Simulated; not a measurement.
Method: DFT PBE, scalar-relativistic, plane waves, PAW, and for the lanthanide a 4f-in-core norm-conserving potential. Settings: cutoff 690 eV, Γ-centred meshes spaced at most about 0.3 Å⁻¹, and about 0.25 Å⁻¹ or finer for metals (2π included), Gaussian smearing. No spin polarisation.

These are static total energies at zero pressure.

Two forms of HoAs were relaxed alike.

A.

```
Ho As
1.0
     2.18032   -2.83740    0.00000
     2.18032    2.83740    0.00000
     0.00000    0.00000    3.73036
Ho As
1 1
Direct
  0.50000 0.50000 0.50000
  0.00000 0.00000 0.00000
```

B.

```
Ho As
1.0
     3.98989    0.00000    0.00000
    -1.99494    3.45534    0.00000
     0.00000    0.00000    3.63941
Ho As
1 1
Cartesian
  0.0000 0.0000 1.8197
  1.9949 1.1518 0.0000
```

Question: Which is lower in energy, and by how much?

Answer: B is lower, by 114 meV/atom. A has space group Cmmm (No. 65), 23.1 Å³/atom and no gap on its mesh; B has the tungsten carbide type, space group P-6m2 (No. 187), 25.1 Å³/atom and no gap. Counting As atoms around Ho (those within 1.25 times the shortest such distance or 1.15 times the sum of covalent radii, 1.27 where that leaves under three; a plus sign parts nearer from farther groups), A has Ho 4+4 and B has Ho 6. The lower one is the more open, so pressure narrows the difference. In A, Ho has 4 As at 2.87 Å and 4 As at 3.40 Å; around As lie 4 Ho at 2.87 Å and 4 Ho at 3.40 Å. In B, around Ho lie 6 As at 2.94 Å; around As lie 6 Ho at 2.94 Å. Both come from invented guesses. The lowest form computed isn't among them: it has the rock salt type, space group Fm-3m (No. 225), 24.2 Å³/atom and lies 0.30 eV/atom below the best shown.

Cells relaxed within their symmetry can be saddle points. Some candidate types were left out of the draw beforehand, so a known form may be missing.

The lanthanide is trivalent by construction, without f bands, f moments or other valences.
